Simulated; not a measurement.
**Structure optimisation: platinum, omega (AlB2-type)**

Method: DFT, r2SCAN, plane waves (500 eV) with PAW, scalar-relativistic. The PAW files were generated under PBE, with cores re-solved for the functional.

k-point mesh 8×8×12, Fermi-Dirac smearing 0.1 eV, no spin polarisation. Cell and atoms relax.

Starting structure:

```yaml
crystal:
  lattice:
    - [4.4020276304, 0.0, 0.0]
    - [-2.2010138152, 3.8122677561, 0.0]
    - [0.0, 0.0, 2.6984429374]
  atoms:
    - { symbol: Pt, position: [0.0, 0.0, 0.0] }
    - { symbol: Pt, position: [0.3333333333, 0.6666666667, 0.5] }
    - { symbol: Pt, position: [0.6666666667, 0.3333333333, 0.5] }
hamiltonian:
  xc: r2scan
  pseudopotentials:
    kind: paw
    paw:
      Pt: "pseudopotentials/Pt.paw"
basis:
  ecutwfc: 500
  fft_grid_basis: typed
kpoints:
  mp_grid: { grid: [8, 8, 12], shift: [0, 0, 0] }
magnetization:
  spin_polarized: false
scf:
  occupations: { method: fermi_dirac, width: 0.1 }
relax:
  max_steps: 60
  f_tol: 0.01
  cell: {}
```

Task: What cell does the relaxation end in?

Result: P6/mmm with a = 4.501 Å, c = 2.682 Å (c/a = 0.596); 15.68 Å³ per atom against 15.09 at the start (3.9 %).

Task: How much energy does the relaxation gain?

Result: 29.5 meV per atom.

Cost: the r2SCAN relaxation behind this (3 atoms in its input) took 92 s of wall time on one thread of Intel Xeon Platinum 8259CL (Skylake/Cascade Lake). Launch command: `dft run input.yaml --threads 1 --pin off --max-ram 3584MiB --backend cpu --events-out ev --progress --plain --runs-dir out`. The host was shared with other jobs. The program was a development build.
